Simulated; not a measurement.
TaNO under strain — ¹⁴N nuclear quadrupole resonance

Cell: a COD entry, relaxed with PBE at fixed cell and then changed (z stretched by 4 %).

```xyz
12
Lattice="4.9900 0.0000 0.0000 0.0000 5.0500 0.0000 -0.8851 0.0000 5.3291" Properties=species:S:1:pos:R:3 pbc="T T T"
Ta    1.2748    0.2306    1.1505
Ta    3.2727    2.7556    1.5141
Ta    2.8301    4.8194    4.1786
Ta    0.8322    2.2944    3.8150
N     1.7852    3.8172    2.5568
N     2.7623    1.2922    0.1077
N     2.3197    1.2328    2.7723
N     1.3426    3.7578    5.2214
O     0.0030    1.6454    1.8476
O     4.5445    4.1704    0.8169
O     4.1019    3.4046    3.4814
O    -0.4396    0.8796    4.5122
```

Atoms are numbered from 1 in the order listed; like atoms form one site, named after its first atom.

Level of theory: DFT, PBE, plane waves and PAW (field gradients read without the response of the frozen cores, which leaves them typically 4 to 6 % off), scalar-relativistic, 420 eV cutoff, Γ-centred 4×4×4 k-points, Fermi–Dirac smearing 0.02 eV.

¹⁴N: I = 1, Q = 20.44 mb (year-2017 value). Static lattice, zero field.

Problem. At which frequencies do the ¹⁴N NQR lines lie?

Solution. For I = 1 the lines are ν± = (3/4)|C_Q|(1 ± η/3) and ν₀ = |C_Q|η/2.

```csv
site,atoms,V_zz (10²¹ V/m²),C_Q (MHz),η,line frequencies (MHz)
N,"5, 6, 7, 8",1.09,0.538,0.49,"0.130, 0.338, 0.469"
```

Without spin–orbit coupling the gradients at and beside Ta can be off by some per cent, at some sites by more. At this changed cell the PBE pressure is -8 GPa. The atoms aren't relaxed in the changed cell (largest force 0.3 eV/Å).

Cost: the run behind this (12 atoms in its input) needed 14 s on one thread of Intel Xeon Platinum 8375C (Ice Lake), with a peak memory of 0.55 GiB. The command was `dft run input.yaml --threads 1 --pin off --max-ram 3072MiB --backend cpu --events-out ev --progress --plain --runs-dir out`. The host was shared, and the program was a development build.
